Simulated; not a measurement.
These are results of DFT PBE, scalar-relativistic, plane waves, PAW, not measurements. Settings: cutoff 420 eV, Γ-centred meshes spaced at most about 0.3 Å⁻¹, and about 0.25 Å⁻¹ or finer for metals (2π included), Gaussian smearing. Spin is collinear in cells that carry moments; the others ran without spin or lost their moments.

Each guess is relaxed in cell and atoms at zero pressure, on a coarse mesh first where it starts far from rest and then on a converged one. The steps can't lower the symmetry of the start, but it can rise. Energies are static (0 K, no zero-point motion).

Two unrelaxed guesses for Ge5Mo:

A.

Space group P4/mmm (No. 123). a = 3.060 Å, b = 3.060 Å, c = 12.963 Å, α = 90.00°, β = 90.00°, γ = 90.00°
| atom | site | symmetry | x | y | z |
| --- | --- | --- | --- | --- | --- |
| Ge | 2h | 4mm | 0.5000 | 0.5000 | 0.3345 |
| Ge | 2g | 4mm | 0.0000 | 0.0000 | 0.1760 |
| Ge | 1b | 4/mmm | 0.0000 | 0.0000 | 0.5000 |
| Mo | 1c | 4/mmm | 0.5000 | 0.5000 | 0.0000 |

B.

Space group F-43m (No. 216). a = 7.640 Å, b = 7.640 Å, c = 7.640 Å, α = 90.00°, β = 90.00°, γ = 90.00°
```
atom  site  symmetry       x       y       z
  Ge    4c      -43m  0.2500  0.2500  0.2500
  Ge   16e       .3m  0.6250  0.1250  0.1250
  Mo    4a      -43m  0.0000  0.0000  0.0000
```

Question: Which guess leads to the lower structure, and by how much?

Answer: A ends lower, by 0.44 eV/atom. A: P4/mmm at 20.2 Å³/atom → P4/mmm at 17.5 Å³/atom; B: F-43m at 18.6 Å³/atom → F-43m at 18.2 Å³/atom. Counting Ge atoms around Mo (those within 1.25 times the shortest such distance or 1.15 times the sum of covalent radii, 1.27 where that leaves under three), the end of A has Mo 10 and the end of B has Mo 16. End of A. Conventional cell: a = 3.360 Å, c = 9.306 Å. Ge on a site of symmetry 4mm has 8 Ge at 2.82–2.98 Å, 1 Mo at 2.85 Å, 4 Ge at 3.36 Å and 1 Ge at 3.60 Å; around Ge on a second site of symmetry 4mm lie 5 Ge at 2.68–2.82 Å, 4 Mo at 2.73 Å and 5 Ge at 3.31–3.36 Å; Mo is surrounded by 10 Ge at 2.73–2.85 Å and 4 Mo at 3.36 Å; 1 more site not described. End of B. Conventional cell: a = 7.591 Å. Ge on a site of symmetry -43m is surrounded by 12 Ge at 3.15 Å and 4 Mo at 3.29 Å; around Ge on a site of symmetry 3m lie 6 Ge at 2.67–2.70 Å, 3 Mo at 3.15 Å and 3 Ge at 3.15 Å; Mo is surrounded by 16 Ge at 3.15–3.29 Å.

Ends held by symmetry can be saddle points. Even the lowest of the cells shown lies +0.19 eV/atom against the elements. Another magnetic order may lie lower. Some candidate types were left out of the draw beforehand, so a known form may be missing.
